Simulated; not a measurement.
**Polymorphs of ZrB2W3**

Level of theory: DFT PBE, scalar-relativistic, plane waves, PAW. All cells share a 420 eV cutoff and Γ-centred k meshes spaced at most about 0.3 Å⁻¹ (about 0.25 or finer for metals, 2π included). No spin polarisation.

The zero of energy is the elements' standard structures at the same level; no fitted shifts are applied.

These are static total energies at zero pressure. The comparison covers the computed candidates alone. Spin–orbit coupling, which can matter for W, is left out.

Invented guesses were relaxed alike, and ends that match in structure were merged. ΔE counts from the first row. Coordination counts B atoms around W and Zr (those within 1.25 times the shortest such distance or 1.15 times the sum of covalent radii; the shortest distance is added where it is long for a bond; a slash parts the counts of unlike sites). The ends were matched against large subsets of the Crystallography Open Database and the Materials Project, so a missing match doesn't prove that a structure is unreported.

```csv
#,reached from,type and space group,atoms,Å³/atom,coordination,ΔE (meV/atom),gap on mesh (eV),in databases
1,NdAl3Pd2 type (P6/mmm),P6/mmm (No. 191),6,14.3,"Zr 6 from 3.1 Å, W 4",0,0.00,no match
2,NaH2Pd3 type (Cmmm),Cmmm (No. 65),6,14.3,"Zr 2, W 2/4",73,0.00,no match
3,Li3LaBi2 type (P-3m1),P-3m1 (No. 164),6,14.5,"Zr 6, W 4/6",393,0.00,no match
4,random cell,P4/mmm (No. 123),6,19.2,"Zr 8 from 3.4 Å, W 2/8 from 3.4 Å",1764,0.00,no match
```

The lowest: Space group P6/mmm (No. 191), hexagonal, a = 5.411 Å, c = 3.378 Å. Around Zr lie 6 B at 3.12 Å, 12 W at 3.19 Å and 2 Zr at 3.38 Å; B is surrounded by 6 W at 2.30 Å, 3 B at 3.12 Å and 3 Zr at 3.12 Å; around W lie 4 B at 2.30 Å, 4 W at 2.71 Å, 4 Zr at 3.19 Å and 2 W at 3.38 Å. Its energy over the elements is −0.09 eV/atom. It lies below the elements, which doesn't yet make it stable against other compounds or structures. An observed structure of this formula, if there is one, may be missing.

```cif
data_structure
_symmetry_space_group_name_H-M 'P6/mmm'
_symmetry_Int_Tables_number 191
_cell_length_a 5.4108
_cell_length_b 5.4108
_cell_length_c 3.3783
_cell_angle_alpha 90.000
_cell_angle_beta 90.000
_cell_angle_gamma 120.000
_cell_volume 85.65
loop_
_atom_site_label
_atom_site_type_symbol
_atom_site_symmetry_multiplicity
_atom_site_Wyckoff_symbol
_atom_site_fract_x
_atom_site_fract_y
_atom_site_fract_z
_atom_site_occupancy
Zr1 Zr 1 a 0.00000 0.00000 0.00000 1
B1 B 2 c 0.33333 0.66667 0.00000 1
W1 W 3 g 0.00000 0.50000 0.50000 1
```

The second: Space group Cmmm (No. 65), orthorhombic, a = 6.054 Å, b = 9.251 Å, c = 3.071 Å. Zr has 2 B at 2.42 Å, 10 W at 3.03–3.16 Å and 2 Zr at 3.07 Å; B has 5 W at 2.16–2.20 Å and 1 Zr at 2.42 Å; W on a site of symmetry mmm has 2 B at 2.20 Å, 2 Zr at 3.03 Å and 10 W at 3.07–3.16 Å; around W on a site of symmetry 2/m lie 4 B at 2.16 Å, 8 W at 3.03–3.16 Å and 4 Zr at 3.16 Å. Counting B atoms around W and Zr, the first has Zr 6 from 3.1 Å, W 4 and the second has Zr 2, W 2/4. Cells relaxed within their symmetry can be saddle points.

```cif
data_structure
_symmetry_space_group_name_H-M 'Cmmm'
_symmetry_Int_Tables_number 65
_cell_length_a 6.0537
_cell_length_b 9.2507
_cell_length_c 3.0711
_cell_angle_alpha 90.000
_cell_angle_beta 90.000
_cell_angle_gamma 90.000
_cell_volume 171.99
loop_
_atom_site_label
_atom_site_type_symbol
_atom_site_symmetry_multiplicity
_atom_site_Wyckoff_symbol
_atom_site_fract_x
_atom_site_fract_y
_atom_site_fract_z
_atom_site_occupancy
Zr1 Zr 2 b 0.50000 0.00000 0.00000 1
B1 B 4 i 0.50000 0.26174 0.00000 1
W1 W 2 a 0.00000 0.00000 0.00000 1
W2 W 4 f 0.25000 0.75000 0.50000 1
```

Some structure types and database cells were kept out of the candidates from the start, so a known form may be missing.
